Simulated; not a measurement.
Structure: an ordered 8-atom cell of Ga3Bi4B on the zincblende lattice (I-42m), at its r2SCAN minimum. The symmetry is I-42m (No. 121, tetragonal); conventional cell a = 6.150 Å, c = 12.224 Å, 28.90 Å³ an atom. B has 4 Bi at 2.42 Å; Bi has 1 B at 2.42 Å and 3 Ga at 2.73–2.79 Å; Ga has 4 Bi at 2.73 Å; Ga has 4 Bi at 2.79 Å.

The questions ask for values computed with an electronic-structure code on this geometry. All values are calculated for a non-magnetic cell, which may be hypothetical.

Q: Is there a gap with r2SCAN, and of what kind?

A: With r2SCAN the bands overlap by 0.31 eV (counted from 1, band 51 peaks at Γ and band 52 bottoms out at X): no gap.

Q: Estimate the gap with PBE on 6×6×6.

A: With PBE the bands overlap by 0.49 eV (counted from 1, band 51 peaks at Γ and band 52 bottoms out at X): no gap.

Q: Estimate the gap with PBE+SOC on 6×6×6.

A: With PBE+SOC the bands overlap by 0.89 eV (counted from 1, band 102 peaks at Γ and band 103 bottoms out at X): no gap. Spin-orbit coupling itself accounts for -0.402 eV.

Q: What do these levels agree on?

A: No level opens a gap, but no hybrid is among them, and semilocal functionals can close a real gap.

Only the levels marked +SOC include spin-orbit coupling.

Overlapping bands make a metal at that level, for which these meshes are coarse; small forces, stresses and energy differences are uncertain.

Run times: 5 timed runs behind this (inputs of 8 atoms) needed 13 s to 2.8 min of wall time each (median 38 s), on 2 threads of AMD EPYC 7R13 (Zen 3), plus one NVIDIA H100 GPU for one of the runs. Among them: r2SCAN single point, 36 s on 2 threads; r2SCAN relaxation, 2.8 min on 2 threads. This isn't a like-for-like benchmark. The hosts were shared with other jobs. The program was a development build.
